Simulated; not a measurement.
Input and command of a calculation (plane waves; scalar-relativistic PAW potentials unless the input names others):

```yaml
crystal:
  lattice:
    - [5.684845, -0.050812, -0.259955]
    - [-0.044837, 6.208708, -0.055978]
    - [-0.246274, -0.055516, 6.329962]
  atoms:
    - { symbol: Ti, position: [0.921196857, 0.0785409932, 0.8709574066] }
    - { symbol: Ti, position: [0.5186332673, 0.7781355474, 0.6445224891] }
    - { symbol: Ti, position: [0.981982068, 0.5156566578, 0.6760719719] }
    - { symbol: Ti, position: [0.700732587, 0.4436039026, 0.2359010882] }
    - { symbol: Ti, position: [0.1355851824, 0.1756897109, 0.3415512388] }
    - { symbol: Ti, position: [0.503863204, 0.9761184775, 0.1313188374] }
    - { symbol: O, position: [0.867752951, 0.8018846573, 0.7207529279] }
    - { symbol: O, position: [0.4112099017, 0.2881209897, 0.2141790155] }
    - { symbol: O, position: [0.0668896938, 0.1812940626, 0.6349485018] }
    - { symbol: O, position: [0.0341078549, 0.4638348255, 0.3625917336] }
    - { symbol: O, position: [0.8121041787, 0.118497271, 0.2210011488] }
    - { symbol: O, position: [0.2840581425, 0.6243464477, 0.7470032702] }
    - { symbol: O, position: [0.5692120286, 0.0275940231, 0.849139624] }
    - { symbol: O, position: [0.1644444538, 0.9882686541, 0.0625542951] }
    - { symbol: O, position: [0.6519568315, 0.5201811138, 0.5171182212] }
    - { symbol: O, position: [0.3875010466, 0.939297768, 0.4286713117] }
    - { symbol: O, position: [0.6159559825, 0.7021301599, 0.1267309406] }
    - { symbol: O, position: [0.8737958023, 0.3845258634, 0.9182542127] }
basis:
  ecutwfc: 420
kpoints:
  mp_grid: { grid: [4, 4, 4] }
hamiltonian:
  xc: pbe
scf:
  max_iter: 60
output:
  forces: true
  eigenvalues: true
  stress: true
```

```bash
dft run input.yaml --threads 2 --pin off --max-ram 5120MiB --backend cpu --events-out ev --progress --plain --runs-dir out
```

Q: Will this input run?

A: The program refuses it, because of no occupation method (scf.occupations: {"method": "gaussian", "width": 0.02} → not typed). With the sound run's settings it is accepted.

Abridged log:
```
Error: YAML parse error: `scf.occupations.method` is required: fixed only where the cell keeps a band gap throughout the run, explicit beside scf.occupations.values (under evaluate: without them), else a smearing such as fermi_dirac (scf.occupations.width is optional; its entry in the input reference gives the default)
```